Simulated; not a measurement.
**Reading a calculation: NiAs-type LaSb**

Computed with an electronic-structure code (plane waves, PAW, 420 eV cutoff): PBE, scalar-relativistic, no spin polarisation, Γ-centred 8×8×4 mesh, 0.05 eV Gaussian smearing; PAW files: the program's generated set soft_2.

This is a trial structure; measured cells of the compound in the Crystallography Open Database are in space group Fm-3m (rock salt).

The relaxed structure (symmetry read at 0.01 Å). Symmetry: P6_3/mmc, No. 194, hexagonal system. Conventional cell: a = 4.572 Å, b = 4.572 Å, c = 8.037 Å, α = 90.00°, β = 90.00°, γ = 120.00°. Around La (site symmetry -3m) lie 6 Sb at 3.32 Å. Around Sb (site symmetry -6m2) lie 6 La at 3.32 Å. (Neighbours are counted to 15 % beyond the shortest distance.)

Results at this level of theory:

- Volume: 36.38 Å³/atom
- Band gap: zero (semimetal)
- Density of states at the Fermi level: about 0.05 states/(eV·atom) (so small a value isn't resolved on this mesh)
- Bader charges: La 1.49; Sb -1.49 e
- f electrons (orthogonalised atomic orbitals): La 0.19
- Formation energy from the elements (0 K, uncorrected): -1.13 eV/atom
- Bulk modulus (Birch–Murnaghan): 49 GPa
- Pressure derivative B0′: 4.1

Task: Should it be a metal or an insulator?

Result: Formal charges La³⁺, Sb³⁻ balance and leave closed shells on every ion, yet the run finds no gap: the anions' valence bands overlap the cations' empty bands by 0.3 eV on the mesh. Semilocal functionals make gaps too small, by up to about 1 eV in such compounds, so the real crystal may have a narrow gap or be a semimetal.

Task: How ionic is it?

Result: Bader charges against formal ones: La +1.49 (+3), Sb −1.49 (−3). The cations give up 50 % of the formal charge; Bader charges stay under formal ones because the anions' density reaches into the cations' basins, the more so the higher the formal charge and the softer the anion.

Task: How stiff is it, in energy terms?

Result: B0·V0 = 49.2 GPa × 36.38 Å³ = 11.18 eV/atom sets the scale: near the minimum ΔE ≈ ½ B0 V0 x², with x = V/V0 − 1, and a pressure of 0.5 GPa squeezes the volume by about 1 %. At the ends of the curve: x = −5.5 % predicts 16.9 meV/atom and the run gives 18.6; x = +10.0 % predicts 55.9 meV/atom and the run gives 47.5. The curve is steeper than the parabola on the compressed side and flatter on the expanded side: the bulk modulus rises with pressure.

Spin–orbit coupling, which matters for such heavy elements, is left out.

Wall-clock times with 4 atoms in the input, where recorded: PBE fixed-volume relaxation (7 runs), 11 to 18 s each; PBE single point, 37 s. They ran on 2 threads of Arm Neoverse V2. Launch command: `dft run input.yaml --threads 2 --pin off --max-ram 2662MiB --backend cpu --events-out ev --progress --plain --runs-dir out`. This isn't a like-for-like benchmark. The hosts were shared, and the program was a development build.
